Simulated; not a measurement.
# Structure optimisation: molybdenum, hcp

These are results of DFT, revPBE, plane waves (420 eV) with PAW, scalar-relativistic, not measurements. The PAW files were generated under PBE, with cores re-solved for the functional.

k-point mesh 13×13×7, Fermi-Dirac smearing 0.1 eV, no spin polarisation. Cell and atoms relax.

Starting structure:

```
CELL_PARAMETERS angstrom
2.80392 0.00000 0.00000
-1.40196 2.42827 0.00000
0.00000 0.00000 4.57880
ATOMIC_POSITIONS crystal
Mo 0.33333 0.66667 0.25000
Mo 0.66667 0.33333 0.75000
```

Problem. What cell does the relaxation end in?

Solution. P6_3/mmc with a = 2.768 Å, c = 4.909 Å (c/a = 1.774); 16.28 Å³ per atom against 15.59 at the start (4.5 %).

Problem. How much energy does the relaxation gain?

Solution. 43.2 meV per atom.

Path of the relaxation (the plane waves are chosen anew near the end, which can shift the energy a little):

```csv
step,E − E(final) (meV/atom),V (Å³/atom),P (GPa),max force (eV/Å)
0,43.19,15.588,9.34,0.000
1,19.65,16.174,0.42,0.000
2,10.69,16.383,-2.20,0.000
3,2.44,16.501,-2.79,0.000
4,0.26,16.283,0.02,0.000
5,0.25,16.284,0.00,0.000
6,0.00,16.284,0.00,0.000
```

Time and hardware: the revPBE relaxation behind this (2 atoms in its input) took 12 s of wall time on 2 threads (processor not recorded). The program was a development build.
